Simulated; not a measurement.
**GdB₂ (AlB2-type structure)**

Computed with an electronic-structure code (plane waves, PAW, 420 eV cutoff): PBE+U (U_eff = 6 eV on Gd 4f), scalar-relativistic, collinear spin, Γ-centred 7×7×5 mesh, 0.05 eV Gaussian smearing. The datasets are the program's generated set soft_2.

```cif
data_structure
_symmetry_space_group_name_H-M 'P 1'
_symmetry_Int_Tables_number 1
_cell_length_a 6.6177
_cell_length_b 3.3089
_cell_length_c 3.9639
_cell_angle_alpha 90.000
_cell_angle_beta 90.000
_cell_angle_gamma 120.000
_cell_volume 75.17
loop_
_atom_site_label
_atom_site_type_symbol
_atom_site_fract_x
_atom_site_fract_y
_atom_site_fract_z
_atom_site_occupancy
Gd1 Gd 0.00000 0.00000 0.00000 1
B1 B 0.16667 0.66667 0.50000 1
B2 B 0.33333 0.33333 0.50000 1
Gd2 Gd 0.50000 0.00000 0.00000 1
B3 B 0.66667 0.66667 0.50000 1
B4 B 0.83333 0.33333 0.50000 1
```

The compound is reported in the structure type of the start.

Starting moments: Gd 7.8 μB on each such atom, all parallel.

The run ends ferromagnetic, with site spin moments Gd 7.06 μB.

The cell above (space group P6/mmm at a tolerance of 0.05 Å) comes from a relaxation within its symmetry on a finer mesh. All atoms were then moved at random (spread 0.10 Å) and the cell was relaxed without symmetry.

A non-hydrostatic stress of up to 0.4 GPa remains in this cell.

**Question.** Is the structure a local minimum under this test?

**Answer.** It returns: the energy ends within 0.1 meV/atom of the undisturbed cell and space group P6/mmm is found again (tolerance 0.05 Å). The test covers only distortions that fit this cell.

```json
{"step (a selection, trial steps included)": "1", "E − E(end) (meV/atom)": "91.7"}
{"step (a selection, trial steps included)": "2", "E − E(end) (meV/atom)": "37.9"}
{"step (a selection, trial steps included)": "3", "E − E(end) (meV/atom)": "0.1"}
{"step (a selection, trial steps included)": "4", "E − E(end) (meV/atom)": "0.0"}
{"step (a selection, trial steps included)": "5", "E − E(end) (meV/atom)": "0.0"}
{"step (a selection, trial steps included)": "6", "E − E(end) (meV/atom)": "0.0"}
{"step (a selection, trial steps included)": "7", "E − E(end) (meV/atom)": "0.0"}
{"step (a selection, trial steps included)": "8", "E − E(end) (meV/atom)": "0.0"}
```

Scalar-relativistic only: spin–orbit splittings of the heavy atoms' levels are missing. Site moments are of spin, integrated over atomic spheres. No antiparallel order was tried. The k-mesh is coarse, so small energy differences aren't converged.

Wall-clock times with 6 atoms in the input, where recorded: PBE+U single point, 18 s; PBE+U cell relaxation, 7.4 min. They ran on 2 threads of Arm Neoverse V1. Launch command: `dft run input.yaml --threads 2 --pin off --max-ram 2662MiB --backend cpu --events-out ev --progress --plain --runs-dir out`. The times give a sense of scale, and aren't a controlled comparison. The hosts were shared, and the program was a development build.
